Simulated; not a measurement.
# How far is this In3Sb2As from the hull?

Method: DFT PBE, scalar-relativistic, plane waves, PAW. All cells share a 420 eV cutoff and Γ-centred k meshes spaced at most about 0.3 Å⁻¹ (about 0.25 or finer for metals, 2π included). No spin polarisation.

Energies over the elements count from the elements' standard structures at the same level, with no fitted energy shifts.

Temperature and zero-point effects are left out. Spin–orbit coupling, which can matter for Sb, is left out. The reference form of As is held partly by dispersion forces, which this level lacks.

The competitors are the elements and 9 reference phases of this chemical system (from databases or known types, among them In2Sb, In2SbAs, In3As, In3Sb, In5Sb3, InAs, InSb, InSb3), relaxed at the same level; other known phases may be missing.

The candidate was reached from: As/Sb ordered on a cell of InSb.

```yaml
crystal:
  lattice:
    - [3.03674, 0.00000, 0.00000]
    - [0.00000, 18.15664, 0.00000]
    - [0.00000, 0.00000, 3.04531]
  atoms:
    - { symbol: In, position: [0.00000, 0.15553, 0.93573] }
    - { symbol: In, position: [0.00000, 0.50000, 0.87062] }
    - { symbol: In, position: [0.00000, 0.84447, 0.93573] }
    - { symbol: Sb, position: [0.00000, 0.32875, 0.87472] }
    - { symbol: Sb, position: [0.00000, 0.67125, 0.87472] }
    - { symbol: As, position: [0.00000, 0.00000, 0.75848] }
```

**Question.** Where does it stand against these competitors?

**Answer.** Not stable. Its formation energy is 0.096 eV/atom. The lowest competing mixture at this composition is this:

```json
{"phase": "InAs", "space group": "F-43m (No. 216)", "source": "COD", "share of atoms": "0.3333", "ΔE_f (eV/atom)": "-0.244"}
{"phase": "InSb", "space group": "F-43m (No. 216)", "source": "COD", "share of atoms": "0.6667", "ΔE_f (eV/atom)": "-0.128"}
```

The mixture lies at -0.167 eV/atom, and the candidate lies 0.26 eV/atom above it. The candidate matches no cell in the subsets of the Crystallography Open Database and the Materials Project at hand. The margin is far too high for a likely synthesis. It holds Sb–Sb nets (shortest 3.04 Å).
